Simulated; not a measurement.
input.yaml

```yaml
crystal:
  lattice:
    - [-2.177701651, 2.177701651, 2.177701651]
    - [2.177701651, -2.177701651, 2.177701651]
    - [2.177701651, 2.177701651, -2.177701651]
  atoms:
    - { symbol: Yb, position: [0.0, 0.0, 0.0] }
hamiltonian:
  xc: revpbe
  pseudopotentials:
    kind: paw
    paw:
      Yb: "pseudopotentials/Yb.paw"
basis:
  ecutwfc: 420
  fft_grid_basis: typed
kpoints:
  mp_grid: { grid: [12, 12, 12], shift: [0, 0, 0] }
magnetization:
  spin_polarized: false
scf:
  occupations: { method: fermi_dirac, width: 0.1 }
  lower_state_search: "off"
output:
  stress: true
  write_density: true
  write_potential: true
  elf: true
  volumetric_format: npy
```

Output

```
Engine: dft, aarch64-unknown-linux-gnu
Pseudopotentials: kind: paw
Pseudopotential: Yb, paw, valence charge 24, recommended cutoff 420 eV (normal) 
Functional definition: revPBE
  parameter kappa = 1.245
  parameter beta = 0.06672455060314922
  exchange = pbe_x(kappa = kappa, mu = beta*pi^2/3)
  correlation = pbe_c(beta = beta)
Crystal: 1 atoms, lattice volume = 41.310 Å³
Basis set: ecut = 420 eV, 791 PW (Γ)
Bands: 16, of which v1, the nominal top of the filled ones, is band 12 counted from 1 (11 counted from 0)
Symmetry: 48 space group operations
Space group: Im-3m (ITA 229), of the structure as read, at distance tolerance 3.5e-5 Å
k-points: 72 of 1728
Non-local potential: Yb, projectors of the file, l = 0: 3, l = 1: 2, l = 2: 2, l = 3: 3
PAW form: soft (Blöchl's): semilocal exchange-correlation on the pseudo side does not see the compensation charge
PAW frozen core: Yb, regenerated for the run's functional, and the local potential with it (the file was generated under x = pbe(κ = 0.804, μ = 0.2195149727645171), c = pbe(β = 0.06672455060314922))
PAW one-centre angular grid: Yb, 590 points (default); XC on 64 Gauss nodes
Initial density: superposition of atomic densities (neutral atoms: chi_scale 0, normalization atom), corrected by the library's trained network
Initial wavefunctions: pseudopotential atomic-orbital guess
Functional: x = revpbe(κ = 1.245, μ = 0.2195149727645171), c = pbe(β = 0.06672455060314922)
SCF iter   1: F=—  HF=-13803.712193 eV  |F-HF|=—  |Δ(HF+E_count)|=         —  Δρ=5.98e-3  dr2=1.34e-2  ethr=1.77e-3  ⟨swp⟩=5.5  Hψ=5361  notcnv=0
SCF iter   2: F=—  HF=-13803.702067 eV  |F-HF|=—  |Δ(HF+E_count)|=   1.01e-2  Δρ=2.81e-3  dr2=3.04e-3  ethr=5.59e-5  ⟨swp⟩=2.0  Hψ=2497  notcnv=0
SCF iter   3: F=—  HF=-13803.700248 eV  |F-HF|=—  |Δ(HF+E_count)|=   1.82e-3  Δρ=1.51e-3  dr2=9.58e-4  ethr=1.27e-5  ⟨swp⟩=1.0  Hψ=1157  notcnv=0
SCF iter   4: F=—  HF=-13803.699971 eV  |F-HF|=—  |Δ(HF+E_count)|=   2.77e-4  Δρ=2.84e-4  dr2=2.35e-5  ethr=3.99e-6  ⟨swp⟩=2.9  Hψ=2072  notcnv=0
SCF iter   5: F=—  HF=-13803.699990 eV  |F-HF|=—  |Δ(HF+E_count)|=   1.90e-5  Δρ=1.13e-4  dr2=5.95e-6  ethr=9.81e-8  ⟨swp⟩=2.0  Hψ=1620  notcnv=0
SCF iter   6: F=—  HF=-13803.699993 eV  |F-HF|=—  |Δ(HF+E_count)|=   3.20e-6  Δρ=5.02e-5  dr2=1.49e-6  ethr=2.48e-8  ⟨swp⟩=2.0  Hψ=1747  notcnv=0
SCF iter   7: F=—  HF=-13803.699993 eV  |F-HF|=—  |Δ(HF+E_count)|=   1.09e-7  Δρ=8.38e-6  dr2=1.94e-8  ethr=4.17e-10  ⟨swp⟩=8.7  Hψ=9621  notcnv=0
SCF iter   8: F=-13803.699993 eV  HF=-13803.699993 eV  |F-HF|=4.27e-9  |Δ(HF+E_count)|=   5.55e-8  Δρ=3.71e-6  dr2=4.12e-9  ethr=8.06e-11  ⟨swp⟩=8.3  Hψ=7773  notcnv=0
SCF 1 converged in 8 iterations: F = -13803.699993 eV  dr2 = 4.12e-9
SCF converged after 8 iterations
Free energy (F): -13803.699993 eV
Harris-Foulkes:  -13803.699993 eV  (|F-HF|=4.27e-9)
Internal energy: -13803.610869 eV  (E = F + TS)
E sigma→0 (E₀):  -13803.655431 eV
Entropy (-TS):   -0.089123 eV (-89.123 meV/atom)
Fermi energy:    9.149502 eV
--- Per-component energies (eV) ---
  E_band       = -40.207388
  E_kinetic    = 350.985512
  E_local      = -6574.230172  (includes V_loc(G=0)·N_el)
  E_nonlocal   = 552.703726
  E_hartree    = 2858.409870
  E_xc         = -162.005730
  E_vxc        = -201.138911  (∫ρ·V_xc dr)
  E_paw        = -7364.190341  (= ΣΔE_a)
  E_vpaw       = 114.659285  (= ΣTr[D̂ρ^β])
  E_aug_tail   = 0.000003  (compensation charges beyond the density's cutoff)
  E_ewald      = -3465.180224
  E_core_change = -0.103513  (= ΣΔE_core)
  E_smearing   = -0.089123  (= −TS)
  E_closure    = 0.000000  (closes the sum)
  Σ components = -13803.699993   (vs F -13803.699993, Δ=0.00e0)
--- Stress (GPa, compression-positive) ---
       -1.555091      -0.000000      -0.000000
       -0.000000      -1.555091       0.000000
        0.000000      -0.000000      -1.555091
  P = ⅓ Tr σ = -1.5551 GPa (-15.551 kbar)
--- Band table (eV; the first three rows and the last of 72) ---
  k-point 0: bands = ["-42.7057", "-14.9770", "-14.9770", "-14.9770", "4.2913", "8.5806", "8.5806", "8.5806", "8.6731", "8.6731", "8.6731", "8.6942", "11.9392", "11.9392", "11.9392", "13.5997"]
  k-point 1: bands = ["-42.7051", "-14.9915", "-14.9818", "-14.9769", "4.4393", "8.5818", "8.5821", "8.5842", "8.6691", "8.6711", "8.6713", "8.6884", "11.8133", "11.8551", "12.0884", "13.4156"]
  k-point 2: bands = ["-42.7034", "-15.0308", "-14.9950", "-14.9769", "4.8702", "8.5854", "8.5855", "8.5948", "8.6588", "8.6596", "8.6666", "8.6814", "11.4848", "11.5017", "12.5259", "13.2285"]
  k-point 71: bands = ["-42.6891", "-15.1300", "-15.1300", "-15.1300", "8.5799", "8.6071", "8.6071", "8.6071", "8.6814", "8.6814", "8.6814", "8.8665", "8.8665", "13.5506", "13.5506", "13.5506"]
```

Time and hardware: the revPBE equation of state behind this took 1.9 s of wall time on 2 threads (processor not recorded). The program was a development build.
